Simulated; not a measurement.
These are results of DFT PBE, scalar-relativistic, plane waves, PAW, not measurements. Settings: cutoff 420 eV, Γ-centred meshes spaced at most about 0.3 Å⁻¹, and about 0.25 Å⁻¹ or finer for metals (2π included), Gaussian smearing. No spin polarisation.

These are static total energies at zero pressure.

Two relaxed structures of Ga3P:

A. Space group P3m1 (No. 156), trigonal, a = 3.901 Å, c = 12.620 Å. Ga on its first site is surrounded by 4 P at 2.39 Å and 12 Ga at 3.90–3.98 Å; around Ga on its second site lie 1 P at 2.40 Å and 3 Ga at 2.60 Å; around Ga on its third site lie 3 P at 2.42 Å and 3 Ga at 2.99 Å; Ga on its fourth site is surrounded by 6 Ga at 2.65–2.69 Å; around P on its first site lie 4 Ga at 2.39–2.40 Å; 3 more sites not described.

B. Space group P-4m2 (No. 115), tetragonal, a = 3.728 Å, c = 6.489 Å. Ga on a site of symmetry 2mm has 2 P at 2.35 Å and 2 Ga at 2.60 Å; around Ga on a site of symmetry -4m2 lie 4 Ga at 2.60 Å; around P lie 4 Ga at 2.35 Å.

Question: Which form is favoured at zero pressure, and by what margin per atom?

Answer: B is lower, by 40 meV/atom. A has space group P3m1 (No. 156), 20.8 Å³/atom and no gap on its mesh; B has space group P-4m2 (No. 115), 22.5 Å³/atom and no gap. The lower one is the more open, so pressure narrows the difference. Both come from invented guesses.

Cells relaxed within their symmetry can be saddle points.
